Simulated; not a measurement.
Replacing S in Gd2SO2

Computed with an electronic-structure code (plane waves, PAW, 420 eV cutoff): PBE+U, scalar-relativistic, spin polarisation where moments were expected, Gaussian smearing of 0.05 eV. U_eff = 6 eV on Gd 4f.

Gd2SO2 was relaxed to zero pressure in the Ce2O2S-type structure.

The structure is trigonal, space group P-3m1 (No. 164). Conventional cell: a = 3.878 Å, b = 3.878 Å, c = 6.709 Å, α = 90.00°, β = 90.00°, γ = 120.00°. Around Gd (site symmetry 3m) lie 4 O at 2.32 to 2.34 Å. O (site symmetry 3m) is surrounded by 4 Gd at 2.32 to 2.34 Å. S (site symmetry -3m) is surrounded by 6 Gd at 2.93 Å and 6 O at 3.35 Å. Neighbours are those within 15 % of a site's shortest distance, so a longer bond may be listed from one end only.

Results for Gd2SO2†: a (Å) 3.878, c (Å) 6.709, V (Å³/atom) 17.48, shortest unlike bond (Å) 2.32, gap (eV) 2.70, largest moment (μB) 6.86, moments parallel, B0 (GPa) 112.

Task: All S is replaced by Se and the cell relaxed again in the same space group, with U_eff = 6 eV on Gd 4f. What comes out?

Result: Gd2SeO2†: a (Å) 3.916, c (Å) 6.927, V (Å³/atom) 18.40, shortest unlike bond (Å) 2.33, gap (eV) 1.93, largest moment (μB) 6.87, moments parallel, B0 (GPa) 104.

The volume changes by +5.3 %, or +1.7 % in mean length, and the shortest unlike bond by 0.01 Å. The bulk modulus goes from 111.9 to 104.2 GPa, as V^−1.4: with like bonding the larger cell is the softer.

† A lower electronic state or magnetic order may exist, which would shift these entries. The magnetic order is the one that the runs kept or chose among a few; it needn't be the lowest. The heavy elements are treated without spin–orbit coupling. Gaps are (generalised) Kohn–Sham gaps.

All runs used the PAW datasets of the set soft_2.

Cost: 16 of the runs behind this (inputs of 5 atoms) needed 13 to 36 s of wall time each (median 24 s), on 4 threads of Arm Neoverse V1 or Arm Neoverse V2. Launch command: `dft run input.yaml --threads 4 --pin off --max-ram 8192MiB --backend cpu --events-out ev --progress --plain --runs-dir out`. The hosts were shared, so the times are rough. The program was a development build.
